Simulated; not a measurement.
Method: DFT PBE, scalar-relativistic, plane waves, PAW. All cells share a 420 eV cutoff and Γ-centred k meshes spaced at most about 0.3 Å⁻¹ (2π included). No spin polarisation in the final relaxations.

Temperature and zero-point effects are left out.

Two forms of Sn3GeO4 were relaxed alike.

A. Space group P4mm (No. 99), tetragonal, a = 5.382 Å, c = 4.967 Å. Around Sn on a site of symmetry 4mm lie 4 O at 2.27 Å; around Sn on a site of symmetry 2mm lie 4 O at 2.24 Å; Ge has 4 O at 2.11 Å; O has 1 Ge at 2.11 Å, 3 Sn at 2.24–2.27 Å and 4 O at 2.64–2.74 Å.

B. Space group Cm (No. 8), monoclinic, a = 5.433 Å, b = 5.417 Å, c = 9.876 Å, β = 90.6°. Sn on its first site has 4 O at 2.25 Å; Sn on its second site has 4 O at 2.23–2.26 Å; Sn on its third site has 4 O at 2.25 Å; Ge is surrounded by 2 O at 1.97 Å and 2 O at 2.38 Å; O on its first site has 1 Ge at 1.97 Å, 2 Sn at 2.23–2.26 Å and 1 Ge at 2.38 Å; 1 more site not described.

Question: Which arrangement of the elements on these sites is preferred, and by what margin?

Answer: A is lower, by 4 meV/atom. The two share one framework of sites and differ in which element sits where. A has space group P4mm (No. 99), 18.0 Å³/atom and a gap of 0.72 eV on its mesh; B has space group Cm (No. 8), 18.2 Å³/atom and a gap of 0.88 eV. Counting O atoms around Ge and Sn (those within 1.25 times the shortest such distance or 1.15 times the sum of covalent radii, 1.27 where that leaves under three; a plus sign parts nearer from farther groups), A has Sn 4, Ge 4 and B has Sn 4, Ge 2+2. Both come from invented guesses.

Weakly bound directions are ill-defined at this level, which has no dispersion term (P4mm, Cm), and this can change margins and order among such cells. Kohn–Sham gaps at this level usually fall short of measured ones. Cells relaxed within their symmetry can be saddle points.

Of two of the runs behind this (PBE cell relaxation; inputs of 8 atoms), the shorter took 5.2 min of wall time and the longer 11 min, on one thread of Intel Xeon at 2.5 GHz (Skylake/Cascade Lake). Launch command: `dft run input.yaml --threads 1 --pin off --max-ram 2560MiB --backend cpu --events-out ev --progress --plain --runs-dir out`. The hosts were shared, and the program was a development build.
